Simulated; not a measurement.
Input

```yaml
crystal:
  lattice:
    - [0.0, 3.017014847, 3.017014847]
    - [3.017014847, 0.0, 3.017014847]
    - [3.017014847, 3.017014847, 0.0]
  atoms:
    - { symbol: Ga, position: [0.125, 0.125, 0.125] }
    - { symbol: Ga, position: [0.875, 0.875, 0.875] }
hamiltonian:
  xc: pbe
  pseudopotentials:
    kind: paw
    paw:
      Ga: "pseudopotentials/Ga.paw"
basis:
  ecutwfc: 420
  fft_grid_basis: typed
kpoints:
  mp_grid: { grid: [15, 15, 15], shift: [0, 0, 0] }
magnetization:
  spin_polarized: false
scf:
  occupations: { method: fermi_dirac, width: 0.1 }
output:
  stress: true
```

and its output:

```
Engine: dft, x86_64-unknown-linux-gnu
Pseudopotentials: kind: paw
Pseudopotential: Ga, paw, valence charge 13, recommended cutoff 420 eV (normal) 
Functional definition: PBE
  parameter kappa = 0.804
  parameter beta = 0.06672455060314922
  exchange = pbe_x(kappa = kappa, mu = beta*pi^2/3)
  correlation = pbe_c(beta = beta)
Crystal: 2 atoms, lattice volume = 54.924 Å³
Basis set: ecut = 420 eV, 1067 PW (Γ)
Bands: 17, of which v1, the nominal top of the filled ones, is band 13 counted from 1 (12 counted from 0)
Symmetry: 48 space group operations
Space group: Fd-3m (ITA 227), of the structure as read, at distance tolerance 3.8e-5 Å
k-points: 120 of 3375
Non-local potential: Ga, projectors of the file, l = 0: 2, l = 1: 2, l = 2: 3, l = 3: 1
PAW form: soft (Blöchl's): semilocal exchange-correlation on the pseudo side does not see the compensation charge
PAW one-centre angular grid: Ga, 590 points (default); XC on 64 Gauss nodes
Initial density: superposition of atomic densities (neutral atoms: chi_scale 0, normalization atom), corrected by the library's trained network
Initial wavefunctions: pseudopotential atomic-orbital guess
Functional: x = pbe(κ = 0.804, μ = 0.2195149727645171), c = pbe(β = 0.06672455060314922)
SCF iter   1: F=—  HF=-7565.470860 eV  |F-HF|=—  |Δ(HF+E_count)|=         —  Δρ=1.77e-3  dr2=1.49e-3  ethr=1.77e-3  ⟨swp⟩=5.1  Hψ=9533  notcnv=0
SCF iter   2: F=—  HF=-7565.472393 eV  |F-HF|=—  |Δ(HF+E_count)|=   1.53e-3  Δρ=2.66e-3  dr2=2.07e-3  ethr=5.75e-6  ⟨swp⟩=2.0  Hψ=4564  notcnv=0
SCF iter   3: F=—  HF=-7565.470605 eV  |F-HF|=—  |Δ(HF+E_count)|=   1.79e-3  Δρ=1.83e-4  dr2=1.51e-5  ethr=5.75e-6  ⟨swp⟩=2.0  Hψ=3587  notcnv=0
SCF iter   4: F=—  HF=-7565.470630 eV  |F-HF|=—  |Δ(HF+E_count)|=   2.52e-5  Δρ=5.10e-5  dr2=1.97e-6  ethr=5.82e-8  ⟨swp⟩=2.0  Hψ=3636  notcnv=0
SCF iter   5: F=—  HF=-7565.470632 eV  |F-HF|=—  |Δ(HF+E_count)|=   1.69e-6  Δρ=1.61e-5  dr2=2.09e-7  ethr=7.57e-9  ⟨swp⟩=2.6  Hψ=3622  notcnv=0
SCF iter   6: F=-7565.470632 eV  HF=-7565.470632 eV  |F-HF|=1.84e-9  |Δ(HF+E_count)|=   1.69e-7  Δρ=2.84e-6  dr2=5.77e-9  ethr=3.85e-10  ⟨swp⟩=4.0  Hψ=7167  notcnv=0
SCF 1 converged in 6 iterations: F = -7565.470632 eV  dr2 = 5.77e-9
SCF converged after 6 iterations
Free energy (F): -7565.470632 eV
Harris-Foulkes:  -7565.470632 eV  (|F-HF|=1.84e-9)
Internal energy: -7565.422898 eV  (E = F + TS)
E sigma→0 (E₀):  -7565.446765 eV
Entropy (-TS):   -0.047734 eV (-23.867 meV/atom)
Fermi energy:    4.983836 eV
--- Per-component energies (eV) ---
  E_band       = -183.863903
  E_kinetic    = 227.460971
  E_local      = -4382.020765  (includes V_loc(G=0)·N_el)
  E_nonlocal   = 843.433620
  E_hartree    = 2025.685112
  E_xc         = -137.106097
  E_vxc        = -114.008807  (∫ρ·V_xc dr)
  E_paw        = -3970.365665  (= ΣΔE_a)
  E_vpaw       = -810.098881  (= ΣTr[D̂ρ^β])
  E_aug_tail   = -0.000219  (compensation charges beyond the density's cutoff)
  E_ewald      = -2172.509855
  E_smearing   = -0.047734  (= −TS)
  E_closure    = -0.000000  (closes the sum)
  Σ components = -7565.470632   (vs F -7565.470632, Δ=0.00e0)
--- Stress (GPa, compression-positive) ---
       -2.193215      -0.000000      -0.000000
        0.000000      -2.193215      -0.000000
       -0.000000      -0.000000      -2.193215
  P = ⅓ Tr σ = -2.1932 GPa (-21.932 kbar)
```

Cost: the PBE equation of state behind this (2 atoms in its input) needed 8.6 s of wall time on one thread (processor not recorded). The program was a development build.
